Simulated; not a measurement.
**ZrS2 (CdCl2 type) under strain**

ZrS2, CdCl2 type, relaxed with r2SCAN+rVV10. The symmetry is R-3m (No. 166, trigonal); conventional cell a = 3.679 Å, c = 17.968 Å, 23.40 Å³ an atom. Zr is surrounded by 6 S at 2.57 Å; S is surrounded by 3 Zr at 2.57 Å.

The axes x, y and z are those of this cell:
```yaml
crystal:
  lattice:
    - [1.83946, 1.06201, 5.98935]
    - [-1.83946, 1.06201, 5.98935]
    - [0.00000, -2.12402, 5.98935]
  atoms:
    - { symbol: Zr, position: [0.00000, 0.00000, 0.00000] }
    - { symbol: S, position: [0.25323, 0.25323, 0.25323] }
    - { symbol: S, position: [0.74677, 0.74677, 0.74677] }
```

Unstrained: With PBE the valence top lies at Γ–S₀ (0.20 of the way from Γ) and the conduction bottom at F, 0.812 eV higher; the smallest vertical gap, at Γ, is 1.577 eV. With r2SCAN the valence top lies at Γ–S₀ (0.18 of the way from Γ) and the conduction bottom at F, 1.110 eV higher; the smallest vertical gap, at Γ, is 1.894 eV. HSE06 gives an indirect gap of 1.587 eV, from Γ–S₀ (0.18 of the way from Γ) to F; the least direct gap is 2.474 eV at Γ. Meshes: PBE 8×8×8, r2SCAN 8×8×8, HSE06 6×6×6. Strains are changes of length per length. After each strain the atoms were relaxed again with r2SCAN+rVV10 within the symmetry that the strain leaves, so tilts or polar shifts that break it weren't tested; points keep the names that they have in the unstrained zone. The cell comes from a prototype generator: it can be a known phase or a hypothetical one. Spin polarisation is off.

Changes of the least gap in eV (an overlap counts as a negative gap):
```json
{"strain": "isotropic +0.55 % on every length", "volume change (%)": "+1.7", "space group": "R-3m", "PBE": "–", "r2SCAN": "+0.063", "HSE06": "+0.070"}
{"strain": "uniaxial -5.47 % along z", "volume change (%)": "-5.5", "space group": "R-3m", "PBE": "–", "r2SCAN": "-0.389", "HSE06": "-0.421"}
{"strain": "uniaxial +4.66 % along x", "volume change (%)": "+4.7", "space group": "C2/m", "PBE": "–", "r2SCAN": "+0.095", "HSE06": "–"}
```

Isotropic +0.55 % on every length. HSE06: the gap goes from 1.587 to 1.657 eV (+0.070 eV); the edges go from Γ–S₀ (0.18) → F to Γ–S₀ (0.20) → F.

Uniaxial -5.47 % along z, other directions held. HSE06: the gap goes from 1.587 to 1.166 eV (-0.421 eV); the edges go from Γ–S₀ (0.18) → F to Γ → F.

Uniaxial +4.66 % along x, other directions held. r2SCAN: the gap goes from 1.110 to 1.205 eV (+0.095 eV); the edges go from Γ–S₀ (0.18) → F to Γ–S₀ (0.17) → F.

Where an edge lies off the special points, it is a point of the mesh or the k point where a search put PBE's edge or least direct gap, reused for the other functionals, whose own edges may lie a little apart.

Run times: 11 timed runs behind this (inputs of 3 atoms) took 1.7 s to 6.3 min of wall time each (median 19 s), on 2 to 4 threads of Arm Neoverse N1 (where recorded). Of these: r2SCAN single point (4 runs), 1.7 to 12 s each on 2 to 4 threads; PBE band structure, 6.6 s on 2 threads; HSE06 single point (3 runs), 62 s to 6.3 min each on 2 to 4 threads; r2SCAN+rVV10 relaxation, 92 s on 2 threads. Launch command of the longest: `dft run input.yaml --threads 2 --pin off --max-ram 2211MiB --backend cpu --events-out ev --progress --plain --runs-dir out`. Each time covers all that its run computed. Some hosts were shared with other jobs. The program was a development build.
